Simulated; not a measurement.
All numbers below come from an electronic-structure code, DFT PBE, scalar-relativistic, plane waves, PAW. Settings: cutoff 420 eV, Γ-centred meshes spaced at most about 0.3 Å⁻¹, and about 0.25 Å⁻¹ or finer for metals (2π included), Gaussian smearing. No spin polarisation in the final relaxations.

Temperature and zero-point effects are left out. All come from trial cells, and lower structures may exist.

Task: Which of these relaxed structures of C is the lowest in energy?
1.

```
C
1.0
     4.25517    0.00000    0.00000
     0.00000    4.25517    0.00000
     0.00000    0.00000    1.28229
C
1
Direct
  0.50000 0.50000 0.50000
```

2.

```
C
1.0
     4.45683    0.00000    0.00000
    -2.22842    3.85973    0.00000
     0.00000    0.00000    2.52988
C
6
Direct
  0.89579 0.44789 0.25000
  0.44789 0.89579 0.75000
  0.44789 0.55211 0.75000
  0.10421 0.55211 0.75000
  0.55211 0.44789 0.25000
  0.55211 0.10421 0.25000
```

3.

```
C
1.0
     0.00000    3.34701    3.34701
     3.34701    0.00000    3.34701
     3.34701    3.34701    0.00000
C
10
Direct
  0.25000 0.25000 0.25000
  0.88240 0.88240 0.88240
  0.88240 0.88240 0.35280
  0.88240 0.35280 0.88240
  0.35280 0.88240 0.88240
  0.64720 0.11760 0.11760
  0.11760 0.11760 0.64720
  0.11760 0.64720 0.11760
  0.11760 0.11760 0.11760
  0.75000 0.75000 0.75000
```

4.

```
C
1.0
     2.56806    0.00000    0.00000
     0.86178    3.72645    0.00000
     0.35312    1.53787    5.22586
C
6
Direct
  0.28948 0.78606 0.21857
  0.62492 0.36076 0.69119
  0.18903 0.15612 0.10271
  0.61908 0.47257 0.40797
  0.16334 0.42307 0.26022
  0.11415 0.30142 0.81934
```

Result: 2. It has space group P6_3/mmc (No. 194); the next, 3, with space group Fm-3m (No. 225), lies 0.31 eV/atom higher. Counting all near atoms (those within 1.25 times the shortest such distance or 1.15 times the sum of covalent radii), the lowest and the next both have C 4.

No dispersion correction is applied, so the spacing and binding between layers, chains or molecules are poorly described (P4/mmm), and this can change margins and order among such cells. With atoms moved at random, P6_3/mmc and Fm-3m came back. Other cells relaxed within their symmetry can be saddle points. The part of the Crystallography Open Database at hand lists C in space groups No. 58, 69, 71, 141, 166 and others; sharing a group (P6_3/mmc) doesn't make a cell the listed structure. Some types were kept out of the candidates beforehand, so the set may lack a known form.

Cost: 4 of the runs behind this (PBE cell relaxation) took 6.1 s to 2 min of wall time each, on one thread of various AMD EPYC and Intel Xeon processors. Launch command of the longest: `dft run input.yaml --threads 1 --pin off --max-ram 2048MiB --backend cpu --events-out ev --progress --plain --runs-dir out`. The hosts were shared, and the program was a development build.
